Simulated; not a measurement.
Two structures of MoTe2 were relaxed with r2SCAN, without spin polarisation or spin-orbit coupling; one or both may be hypothetical. The rutile (P4_2/mnm) cell is metallic, which makes its energy uncertain on these meshes, by up to tens of meV an atom. The fluorite (Fm-3m) cell is metallic, which makes its energy uncertain on these meshes, by up to tens of meV an atom.

- rutile (P4_2/mnm): space group P4_2/mnm (No. 136), tetragonal; a = 6.642 Å, c = 3.627 Å in the conventional setting, 26.67 Å³ an atom. Around Mo lie 6 Te at 2.69–2.71 Å; around Te lie 3 Mo at 2.69–2.71 Å.
- fluorite (Fm-3m): the symmetry is Fm-3m (No. 225, cubic); a = 6.630 Å in the conventional setting, 24.28 Å³ an atom. Mo is surrounded by 8 Te at 2.87 Å; Te is surrounded by 4 Mo at 2.87 Å.

The second lies 219 meV an atom above the first.

Task: Which of the two does pressure favour?

Result: The denser one, fluorite (Fm-3m): its volume is smaller by 26.67 − 24.28 = 2.39 Å³ an atom (9.0 %), so its enthalpy H = E + PV rises more slowly.

Task: Estimate the pressure at which their enthalpies meet, taking both as rigid.

Result: P ≈ ΔE/ΔV = 219 meV/2.39 Å³ = 91.6 meV/Å³, and 1 meV/Å³ is 0.16022 GPa: P ≈ 14.7 GPa. It is an estimate: the open phase usually compresses more, which shrinks ΔV and raises the pressure, and barriers, vibrations and other phases are left out.

Task: What does the energy difference amount to in temperature?

Result: ΔE/k_B = 219/0.08617 = 2541 K, or 8.5 times k_B T at 300 K (a scale, not a transition temperature); as a molar quantity, 21.1 kJ per mole of atoms.

Timing: 8 timed runs behind this (inputs of 3 to 6 atoms) needed 2.6 to 59 s of wall time each (median 11 s), on 2 threads of AMD EPYC 7R13 (Zen 3) or Arm Neoverse V1. Among them: r2SCAN single point (2 runs), 3.5 to 13 s each; r2SCAN relaxation (2 runs), 11 to 41 s each. Each time covers all that its run computed. The hosts were shared with other jobs. The program was a development build.
